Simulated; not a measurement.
input.yaml

```yaml
crystal:
  lattice:
    - [-2.4185932053, 2.4185932053, 1.3205518901]
    - [2.4185932053, -2.4185932053, 1.3205518901]
    - [2.4185932053, 2.4185932053, -1.3205518901]
  atoms:
    - { symbol: Pd, position: [0.0, 0.0, 0.0], spin: 0.5 }
    - { symbol: Pd, position: [0.75, 0.25, 0.5], spin: -0.5 }
hamiltonian:
  xc: blyp
  pseudopotentials:
    kind: paw
    paw:
      Pd: "pseudopotentials/Pd.paw"
basis:
  ecutwfc: 420
  fft_grid_basis: typed
kpoints:
  mp_grid: { grid: [13, 13, 9], shift: [0, 0, 0] }
magnetization:
  spin_polarized: true
scf:
  occupations: { method: fermi_dirac, width: 0.05 }
relax:
  max_steps: 60
  f_tol: 0.01
  cell: {}
```

and its output:

```
Warning: crystal.symmetry: narrowed to the stabiliser of the k-point mesh — unitary ops 8 → 2; excluded 6 operations that carry a point of the 13×13×9 mesh (shift [0, 0, 0]) off the mesh (the run samples exactly the mesh kpoints.mp_grid names, as under crystal.symmetry.detect: false, and its converged state has the mesh's symmetry, not the crystal's; ε∞, the Born charges and the force constants of a linear response (`dielectric:` by the response, `phonons.method: dfpt`) are averaged over those of the crystal's operations that the state keeps within a tolerance, where `mesh_tensors`, `unaveraged_element` or `gamma_mean_max_change_ev_ang2` stands beside them; a row that `dielectric.field_direction` solves alone is averaged likewise, with nothing beside; a Γ-centred mesh of equal divisions is mapped onto itself by every operation and keeps the whole group, as does a half-shifted one under kpoints.further_shifts: images)
Engine: dft, x86_64-unknown-linux-gnu
Pseudopotentials: kind: paw
Pseudopotential: Pd, paw, valence charge 18, recommended cutoff 420 eV (normal) 
Functional definition: BLYP
  parameter beta = 0.0042
  parameter a = 0.04918
  parameter b = 0.132
  parameter c = 0.2533
  parameter d = 0.349
  exchange = b88_x(beta = beta)
  correlation = lyp_c(a = a, b = b, c = c, d = d)
Crystal: 2 atoms, lattice volume = 30.899 Å³
Basis set: ecut = 420 eV, 601 PW (Γ), exchange–correlation on 50×50×50 points (8 copies of the dense FFT grid, shifted against one another)
Bands: 23, of which v1, the nominal top of the filled ones, is band 18 counted from 1 (17 counted from 0)
Symmetry: 2 space group operations
k-points: 413 of 1521 (time reversal used)
Non-local potential: Pd, projectors of the file, l = 0: 2, l = 1: 2, l = 2: 2, l = 3: 1
PAW form: soft (Blöchl's): semilocal exchange-correlation on the pseudo side does not see the compensation charge
PAW frozen core: Pd, regenerated for the run's functional, and the local potential with it (the file was generated under x = pbe(κ = 0.804, μ = 0.2195149727645171), c = pbe(β = 0.06672455060314922))
PAW one-centre angular grid: Pd, 590 points (default); XC on 64 Gauss nodes
Initial density: superposition of atomic densities (chi_scale 0.1, normalization cell)
Starting moments: Σ|m| = 1 μB on 2 of 2 sites
Initial wavefunctions: pseudopotential atomic-orbital guess
Functional: x = b88, c = lyp
SCF iter   1: F=—  HF=-13975.939128 eV  |F-HF|=—  |Δ(HF+E_count)|=         —  Δρ=7.55e-2 (↑7.55e-2 ↓7.55e-2)  dr2=5.89e0  dr2_m=2.19e-1  M=-0.000 μB ∫|m|=0.212 μB  β_m=0.30  ethr=3.10e-3  ⟨swp⟩=5.3  Hψ=82112  notcnv=0
spin=Collinear: Kerker preconditioning applied to the charge; magnetization (m = ρ↑ − ρ↓) channel mixes plain (no charge-response kernel on spin).
SCF iter   2: F=—  HF=-13974.880497 eV  |F-HF|=—  |Δ(HF+E_count)|=    1.06e0  Δρ=4.59e-2 (↑4.59e-2 ↓4.59e-2)  dr2=1.94e0  dr2_m=1.29e-1  M=0.000 μB ∫|m|=0.159 μB  β_m=0.30  ethr=3.10e-3  ⟨swp⟩=2.7  Hψ=38110  notcnv=0  defer=208
SCF iter   3: F=—  HF=-13974.373752 eV  |F-HF|=—  |Δ(HF+E_count)|=   5.07e-1  Δρ=2.13e-2 (↑2.13e-2 ↓2.13e-2)  dr2=9.51e-2  dr2_m=7.59e-2  M=0.000 μB ∫|m|=0.116 μB  β_m=0.30  ethr=3.10e-3  ⟨swp⟩=2.1  Hψ=30908  notcnv=0  defer=208
...
Crystal: 2 atoms, lattice volume = 34.129 Å³
iter 1 solved again at ethr=4.46e-8 eV; its pass at ethr=3.10e-3 eV (dr2=1.61e-5 eV) is discarded
SCF iter   1: F=—  HF=-13975.007162 eV  |F-HF|=—  |Δ(HF+E_count)|=         —  Δρ=1.07e-4 (↑1.07e-4 ↓1.07e-4)  dr2=6.04e-6  dr2_m=2.83e-7  M=-0.000 μB ∫|m|=0.000 μB  β_m=0.30  ethr=4.46e-8  ⟨swp⟩=2.0  Hψ=89792  notcnv=0
spin=Collinear: Kerker preconditioning applied to the charge; magnetization (m = ρ↑ − ρ↓) channel mixes plain (no charge-response kernel on spin).
SCF iter   2: F=—  HF=-13975.007161 eV  |F-HF|=—  |Δ(HF+E_count)|=   7.79e-7  Δρ=7.16e-5 (↑7.16e-5 ↓7.16e-5)  dr2=2.64e-6  dr2_m=1.58e-7  M=-0.000 μB ∫|m|=0.000 μB  β_m=0.58  ethr=1.68e-8  ⟨swp⟩=1.0  Hψ=18998  notcnv=0
SCF iter   3: F=—  HF=-13975.007161 eV  |F-HF|=—  |Δ(HF+E_count)|=   4.75e-7  Δρ=1.29e-5 (↑1.29e-5 ↓1.29e-5)  dr2=1.16e-7  dr2_m=6.73e-9  M=0.000 μB ∫|m|=0.000 μB  β_m=0.69  ethr=7.34e-9  ⟨swp⟩=2.0  Hψ=31627  notcnv=0
iter 4 did not close the SCF: its close was put off for a magnetic moment that had not settled (scf_convergence_deferred on its scf_iter line)
SCF iter   4: F=-13975.007161 eV  HF=-13975.007161 eV  |F-HF|=1.26e-9  |Δ(HF+E_count)|=   2.15e-9  Δρ=4.07e-6 (↑4.01e-6 ↓4.07e-6)  dr2=1.20e-8  dr2_m=2.62e-10  M=0.000 μB ∫|m|=0.000 μB  β_m=0.76  ethr=1.98e-10  ⟨swp⟩=3.2  Hψ=52603  notcnv=0
SCF iter   5: F=-13975.007161 eV  HF=-13975.007161 eV  |F-HF|=1.46e-10  |Δ(HF+E_count)|=   2.50e-9  Δρ=1.23e-6 (↑1.23e-6 ↓1.12e-6)  dr2=1.90e-9  dr2_m=2.48e-11  M=0.000 μB ∫|m|=0.000 μB  ethr=3.33e-11  ⟨swp⟩=1.8  Hψ=53546  notcnv=0
the starting moments were not kept: the SCF closed with an absolute magnetisation of 3.4e-6 μB, where they sum to 1 μB in size (2 sites). That is at most 0.1 of that sum. Measured as dr2_m measures the in/out step, that magnetisation stands 6.2e-12 eV from none, at or under the dr2_threshold of 7.1e-8 eV: it is no larger than a step whose dr2_m would equal this threshold.
SCF 24 converged in 5 iterations: F = -13975.007161 eV  dr2 = 1.90e-9
relax step  24: F+E_penalty+E_count = -13975.00716061 eV  Δ(F+E_penalty+E_count) = -3.144e-5 eV  max|allowed force component| = 2.259e-4 eV/Å  Δτ_max = 0.0002 Å  P = -0.001 GPa  Ω = 34.129 Å³  energy of the carried Pulay correction = -1.223e-4 eV  (5 SCF iters, dr2 threshold 7.12e-8 eV, accepted)
Basis set: ecut = 420 eV, 663 PW (Γ), exchange–correlation on 64×64×40 points (8 copies of the dense FFT grid, shifted against one another)
iter 1 solved again at ethr=4.68e-8 eV; its pass at ethr=3.10e-3 eV (dr2=1.69e-5 eV) is discarded
SCF iter   1: F=—  HF=-13975.010140 eV  |F-HF|=—  |Δ(HF+E_count)|=         —  Δρ=3.24e-4 (↑3.24e-4 ↓3.24e-4)  dr2=1.85e-5  dr2_m=2.47e-11  M=0.000 μB ∫|m|=0.000 μB  β_m=0.30  ethr=4.68e-8  ⟨swp⟩=2.4  Hψ=129512  notcnv=0
spin=Collinear: Kerker preconditioning applied to the charge; magnetization (m = ρ↑ − ρ↓) channel mixes plain (no charge-response kernel on spin).
SCF iter   2: F=—  HF=-13975.010402 eV  |F-HF|=—  |Δ(HF+E_count)|=   2.62e-4  Δρ=2.24e-4 (↑2.24e-4 ↓2.24e-4)  dr2=7.48e-6  dr2_m=1.53e-11  M=0.000 μB ∫|m|=0.000 μB  β_m=0.55  ethr=4.68e-8  ⟨swp⟩=2.0  Hψ=30003  notcnv=0
SCF iter   3: F=—  HF=-13975.010654 eV  |F-HF|=—  |Δ(HF+E_count)|=   2.52e-4  Δρ=4.97e-5 (↑4.97e-5 ↓4.97e-5)  dr2=5.40e-7  dr2_m=2.25e-12  M=0.000 μB ∫|m|=0.000 μB  β_m=0.67  ethr=2.08e-8  ⟨swp⟩=2.7  Hψ=32856  notcnv=0
SCF iter   4: F=—  HF=-13975.010665 eV  |F-HF|=—  |Δ(HF+E_count)|=   1.09e-5  Δρ=4.46e-6 (↑4.44e-6 ↓4.46e-6)  dr2=1.17e-8  dr2_m=3.92e-13  M=0.000 μB ∫|m|=0.000 μB  β_m=0.81  ethr=1.50e-9  ⟨swp⟩=2.0  Hψ=26057  notcnv=0
SCF iter   5: F=—  HF=-13975.010665 eV  |F-HF|=—  |Δ(HF+E_count)|=   1.96e-8  Δρ=3.36e-6 (↑3.36e-6 ↓3.34e-6)  dr2=2.28e-8  dr2_m=4.02e-14  M=0.000 μB ∫|m|=0.000 μB  β_m=0.81  ethr=3.26e-11  ⟨swp⟩=2.0  Hψ=27390  notcnv=0
SCF iter   6: F=—  HF=-13975.010665 eV  |F-HF|=—  |Δ(HF+E_count)|=   1.19e-9  Δρ=9.79e-7 (↑9.69e-7 ↓9.79e-7)  dr2=1.72e-9  dr2_m=1.70e-14  M=0.000 μB ∫|m|=0.000 μB  β_m=0.86  ethr=3.26e-11  ⟨swp⟩=2.2  Hψ=25975  notcnv=0
SCF iter   7: F=—  HF=-13975.010662 eV  |F-HF|=—  |Δ(HF+E_count)|=   3.23e-6  Δρ=2.92e-7 (↑2.92e-7 ↓2.92e-7)  dr2=1.23e-10  dr2_m=2.09e-15  M=0.000 μB ∫|m|=0.000 μB  β_m=0.93  ethr=4.76e-12  ⟨swp⟩=2.0  Hψ=27005  notcnv=0
```

The run was cut off at its time limit.

The BLYP relaxation behind this (2 atoms in its input) was stopped at its time limit after 27 min of wall time on 2 threads (processor not recorded). The program was a development build.
